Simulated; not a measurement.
All numbers below come from DFT PBE, scalar-relativistic, plane waves, PAW. Settings: cutoff 420 eV, Γ-centred meshes spaced at most about 0.3 Å⁻¹, and about 0.25 Å⁻¹ or finer for metals (2π included), Gaussian smearing. No spin polarisation.

Each guess is relaxed in cell and atoms at zero pressure, on a coarse mesh first where it starts far from rest and then on a converged one. The steps can't lower the symmetry of the start, but it can rise. Energies are static (0 K, no zero-point motion).

Two unrelaxed guesses for Zr₂BiN₂:

A.

Space group P4/mmm (No. 123). a = 4.508 Å, b = 4.508 Å, c = 4.438 Å, α = 90.00°, β = 90.00°, γ = 90.00°
```tsv
atom	site	symmetry	x	y	z
Zr	2f	mmm.	0.5000	0.0000	0.0000
Bi	1c	4/mmm	0.5000	0.5000	0.0000
N	2e	mmm.	0.5000	0.0000	0.5000
```

B.

Space group P-6m2 (No. 187). a = 3.700 Å, b = 3.700 Å, c = 7.487 Å, α = 90.00°, β = 90.00°, γ = 120.00°
```csv
atom,site,symmetry,x,y,z
Zr,1e,-6m2,0.6667,0.3333,0.0000
Zr,1a,-6m2,0.0000,0.0000,0.0000
Bi,1b,-6m2,0.0000,0.0000,0.5000
N,2h,3m.,0.3333,0.6667,0.2055
```

Question: Do they relax into the same structure? If not, which is lower?

Answer: No. A ends lower, by 0.48 eV/atom. A: P4/mmm at 18.0 Å³/atom → P4/mmm at 29.7 Å³/atom; B: P-6m2 at 17.7 Å³/atom → P-6m2 at 20.8 Å³/atom. Counting N atoms around Bi and Zr (those within 1.25 times the shortest such distance or 1.15 times the sum of covalent radii; the shortest distance is added where it is long for a bond), the end of A has Zr 2, Bi 8 from 3.6 Å and the end of B has Zr 6, Bi 6 from 3.5 Å. The end of B holds N–N pairs (shortest 1.30 Å); in the end of A the shortest N–N distance is 3.99 Å. End of A. Conventional cell: a = 6.099 Å, c = 3.990 Å. Around Zr lie 2 N at 2.00 Å and 2 Bi at 3.05 Å; around Bi lie 4 Zr at 3.05 Å, 8 N at 3.64 Å and 2 Bi at 3.99 Å; N is surrounded by 2 Zr at 2.00 Å and 4 Bi at 3.64 Å. End of B. Conventional cell: a = 4.521 Å, c = 5.868 Å. Zr on its first site has 3 Zr at 2.61 Å and 6 N at 2.69 Å; Bi has 2 Zr at 2.93 Å; N has 1 N at 1.30 Å and 6 Zr at 2.69 Å; 1 more site not described.

Ends held by symmetry can be saddle points. Neither end is the lowest form computed: that has space group P4/mmm (No. 123) and lies 0.74 eV/atom below the better end. Even the lowest of the cells shown lies +0.45 eV/atom against the elements. Spin–orbit coupling, which can matter for Bi, is left out. A magnetic state wasn't ruled out in cells without spin, among them P4/mmm, P-6m2.

Some structure types and database cells were kept out of the candidates from the start, so a known form may be missing.
